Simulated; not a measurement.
The calculation used an electronic-structure code, DFT PBE, scalar-relativistic, plane waves, PAW. All cells share a 420 eV cutoff and Γ-centred k meshes spaced at most about 0.3 Å⁻¹ (about 0.25 or finer for metals, 2π included). No spin polarisation.

These are static total energies at zero pressure.

Question: Order these relaxed structures of SiGe2 by energy, lowest first, with the energy over the lowest of them.
A.

```xyz
6
Lattice="-1.6521 1.6521 10.5602 1.6521 -1.6521 10.5602 1.6521 1.6521 -10.5602" Properties=species:S:1:pos:R:3 pbc="T T T"
Si    0.0000    0.0000    0.0000
Si    0.0000    1.6521    5.2801
Ge    0.0000    0.0000    9.1480
Ge    1.6521    0.0000    3.8679
Ge    1.6521    0.0000    6.6923
Ge    0.0000    0.0000   11.9724
```

B.

```xyz
6
Lattice="3.9969 0.0000 0.0000 -1.9985 3.4614 0.0000 0.0000 0.0000 9.7972" Properties=species:S:1:pos:R:3 pbc="T T T"
Si    1.9985    1.1538    4.5302
Si    0.0000    2.3076    5.2670
Ge    0.0000    0.0000    1.2408
Ge    1.9985    1.1538    2.1006
Ge    0.0000    0.0000    8.5564
Ge    0.0000    2.3076    7.6966
```

Answer: B (0 meV/atom), A (397 meV/atom). Forms: B P-3m1; A I4_1/amd. Counting Ge atoms around Si (those within 1.25 times the shortest such distance or 1.15 times the sum of covalent radii, 1.27 where that leaves under three; the shortest distance is added where it exceeds 1.18 times the sum of covalent radii): B has Si 1; A has Si 8 from 2.7 Å. Both come from invented guesses. The lowest form computed isn't among them: it has Si and Ge ordered on diamond sites, space group Imma (No. 74), 22.6 Å³/atom and lies 5 meV/atom below the best shown.

Cells relaxed within their symmetry can be saddle points. Some types were kept out of the candidates beforehand, so the set may lack a known form.
